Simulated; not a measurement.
**GaPPb: reading a single point**

```
CELL_PARAMETERS angstrom
3.61699 -0.03087 -0.01782
-0.03087 3.63174 -0.05588
-0.04494 -0.14090 8.92236
ATOMIC_POSITIONS crystal
Pb 0.71485 0.79006 0.71807
Pb 0.17087 0.35225 0.21989
Ga 0.28002 0.33970 0.96228
Ga 0.59366 0.74453 0.07390
P 0.64438 0.70275 0.39570
P 0.21021 0.14209 0.56415
```

Method: r2SCAN, no spin polarisation; PAW, plane waves to 500 eV, 5×5×2 (shifted by 0, 0.5, 0.5 steps) mesh, fermi-dirac occupations (width 0.1 eV), atoms fixed.

- Contacts: Ga–Ga at 2.07 Å: least valence density 0.71 e/Å³ and ELF 0.46 there. Pb–Ga at 2.34 Å: least valence density 0.56 e/Å³ and ELF 0.33 there. P–P at 2.69 Å: least valence density 0.34 e/Å³ and ELF 0.62 there. Pb–P at 2.60 Å is left out, since its least density falls inside a PAW sphere. Both are smooth PAW fields, read partly inside the augmentation spheres.
- Formation energy: 1.00 eV an atom against the elements' usual phases (free molecules for gases, crystals otherwise, with no correction for O₂ or N₂), so at this geometry it isn't bound against them. Relaxing would lower it.
- At the Fermi level: It is a metal, with about 2.4 states/eV a cell as the mean within 0.25 eV of the Fermi level, mostly P p (41 %), Ga p (21 %) and Pb p (19 %).
- Charges: Bader charges in e: Ga -0.01 to +0.02, P -0.44 to -0.39, Pb +0.27 to +0.54. In the mean Pb gives up most and P takes most, against the order of Pauling's electronegativities.
- Stress: The pressure is 21.6 GPa (compression positive), so with the atoms held at these fractions the cell would first expand; the forces are large, so a full relaxation may end otherwise. The principal stresses 9.9, 25.6, 29.5 GPa differ, so its shape would change too.
- Forces: The largest is on Ga3: 8.02 eV/Å, components (-2.19, -3.91, -6.65). It makes 151° with the line to a nearest neighbour, Ga4 at 2.07 Å, pointing away from it.

Origin: a cell with some sites substituted, so it need not be a known compound. Caveats: the k mesh is coarse if the cell is a metal; atoms or cell far from equilibrium.

The run behind this (6 atoms in its input) needed 51 s of wall time on 2 threads (processor not recorded). The program was a development build.
